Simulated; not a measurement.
An input:

```yaml
crystal:
  lattice:
    - [4.999525407, 0.0, 0.0]
    - [-2.4997627035, 4.3297160093, 0.0]
    - [0.0, 0.0, 3.1375987249]
  atoms:
    - { symbol: Lu, position: [1.0, 0.0, 1.0] }
    - { symbol: Lu, position: [0.3333333333, 0.6666666667, 0.5] }
    - { symbol: Lu, position: [0.6666666667, 0.3333333333, 0.5] }
hamiltonian:
  xc: lda
  pseudopotentials:
    kind: paw
    paw:
      Lu: "pseudopotentials/Lu.paw"
basis:
  ecutwfc: 420
  fft_grid_basis: typed
kpoints:
  mp_grid: { grid: [8, 8, 11], shift: [0, 0, 0] }
magnetization:
  spin_polarized: false
scf:
  occupations: { method: fermi_dirac, width: 0.1 }
  lower_state_search: "off"
output:
  stress: true
```

Terminal output

```
Warning: the record states the generating functional pbe (its physics header spells it `PBE`), which answers neither for hamiltonian.xc's functional nor for the lda family's — results may be inconsistent (PPs are generated against a specific XC)
Engine: dft, x86_64-unknown-linux-gnu
Pseudopotentials: kind: paw
Pseudopotential: Lu, paw, valence charge 25, recommended cutoff 420 eV (normal) 
Functional definition: SPW92
  exchange = slater_x
  correlation = pw_c
Crystal: 3 atoms, lattice volume = 67.918 Å³
Basis set: ecut = 420 eV, 1349 PW (Γ)
Bands: 45, of which v1, the nominal top of the filled ones, is band 38 counted from 1 (37 counted from 0)
Symmetry: 24 space group operations
Space group: P6/mmm (ITA 191), of the structure as read, at distance tolerance 4.1e-5 Å
k-points: 60 of 704
Non-local potential: Lu, projectors of the file, l = 0: 3, l = 1: 2, l = 2: 2, l = 3: 3
PAW form: soft (Blöchl's): semilocal exchange-correlation on the pseudo side does not see the compensation charge
PAW frozen core: Lu, regenerated for the run's functional, and the local potential with it (the file was generated under x = pbe(κ = 0.804, μ = 0.2195149727645171), c = pbe(β = 0.06672455060314922))
PAW one-centre angular grid: Lu, 590 points (default); XC on 64 Gauss nodes
Initial density: superposition of atomic densities (neutral atoms: chi_scale 0, normalization atom), corrected by the library's trained network
Initial wavefunctions: pseudopotential atomic-orbital guess
Functional: x = slater, c = lda
SCF iter   1: F=—  HF=-43478.601943 eV  |F-HF|=—  |Δ(HF+E_count)|=         —  Δρ=5.79e-3  dr2=2.11e-2  ethr=1.77e-3  ⟨swp⟩=6.4  Hψ=11679  notcnv=0  defer=1
SCF iter   2: F=—  HF=-43478.594273 eV  |F-HF|=—  |Δ(HF+E_count)|=   7.67e-3  Δρ=3.66e-3  dr2=8.49e-3  ethr=2.82e-5  ⟨swp⟩=2.8  Hψ=5883  notcnv=0
SCF iter   3: F=—  HF=-43478.595340 eV  |F-HF|=—  |Δ(HF+E_count)|=   1.07e-3  Δρ=1.82e-3  dr2=1.99e-3  ethr=1.13e-5  ⟨swp⟩=3.0  Hψ=5537  notcnv=0  defer=1
SCF iter   4: F=—  HF=-43478.593110 eV  |F-HF|=—  |Δ(HF+E_count)|=   2.23e-3  Δρ=4.41e-4  dr2=1.07e-4  ethr=2.66e-6  ⟨swp⟩=3.2  Hψ=6412  notcnv=0  defer=1
SCF iter   5: F=—  HF=-43478.593128 eV  |F-HF|=—  |Δ(HF+E_count)|=   1.79e-5  Δρ=1.88e-4  dr2=1.89e-5  ethr=1.43e-7  ⟨swp⟩=3.3  Hψ=6759  notcnv=0
SCF iter   6: F=—  HF=-43478.593129 eV  |F-HF|=—  |Δ(HF+E_count)|=   9.06e-7  Δρ=1.10e-4  dr2=6.01e-6  ethr=2.52e-8  ⟨swp⟩=3.6  Hψ=6964  notcnv=0
SCF iter   7: F=—  HF=-43478.593116 eV  |F-HF|=—  |Δ(HF+E_count)|=   1.26e-5  Δρ=5.20e-5  dr2=1.10e-6  ethr=8.02e-9  ⟨swp⟩=3.9  Hψ=6066  notcnv=0
SCF iter   8: F=—  HF=-43478.593117 eV  |F-HF|=—  |Δ(HF+E_count)|=   1.30e-6  Δρ=1.73e-5  dr2=1.42e-7  ethr=1.46e-9  ⟨swp⟩=3.0  Hψ=6304  notcnv=0
SCF iter   9: F=-43478.593117 eV  HF=-43478.593117 eV  |F-HF|=1.57e-9  |Δ(HF+E_count)|=   3.74e-8  Δρ=2.74e-6  dr2=3.84e-9  ethr=1.33e-10  ⟨swp⟩=7.0  Hψ=16018  notcnv=0
SCF 1 converged in 9 iterations: F = -43478.593117 eV  dr2 = 3.84e-9
SCF converged after 9 iterations
Free energy (F): -43478.593117 eV
Harris-Foulkes:  -43478.593117 eV  (|F-HF|=1.57e-9)
Internal energy: -43478.459186 eV  (E = F + TS)
E sigma→0 (E₀):  -43478.526152 eV
Entropy (-TS):   -0.133931 eV (-44.644 meV/atom)
Fermi energy:    17.672469 eV
--- Per-component energies (eV) ---
  E_band       = 312.506914
  E_kinetic    = 1276.881585
  E_local      = -18435.126919  (includes V_loc(G=0)·N_el)
  E_nonlocal   = 1764.296753
  E_hartree    = 7731.544078
  E_xc         = -655.389561
  E_vxc        = -781.827005  (∫ρ·V_xc dr)
  E_paw        = -21412.692752  (= ΣΔE_a)
  E_vpaw       = 1025.190050  (= ΣTr[D̂ρ^β])
  E_aug_tail   = 0.000088  (compensation charges beyond the density's cutoff)
  E_ewald      = -13754.928363
  E_core_change = 6.955905  (= ΣΔE_core)
  E_smearing   = -0.133931  (= −TS)
  E_closure    = 0.000000  (closes the sum)
  Σ components = -43478.593117   (vs F -43478.593117, Δ=0.00e0)
--- Stress (GPa, compression-positive) ---
        8.691158      -0.000000      -0.000000
       -0.000000       8.691158      -0.000000
       -0.000000      -0.000000       7.485069
  P = ⅓ Tr σ = 8.2891 GPa (82.891 kbar)
```

Cost: the run behind this (3 atoms in its input) took 5.5 s (wall time) on 2 threads of Intel Xeon Platinum 8375C (Ice Lake). The host was shared, and the program was a development build.
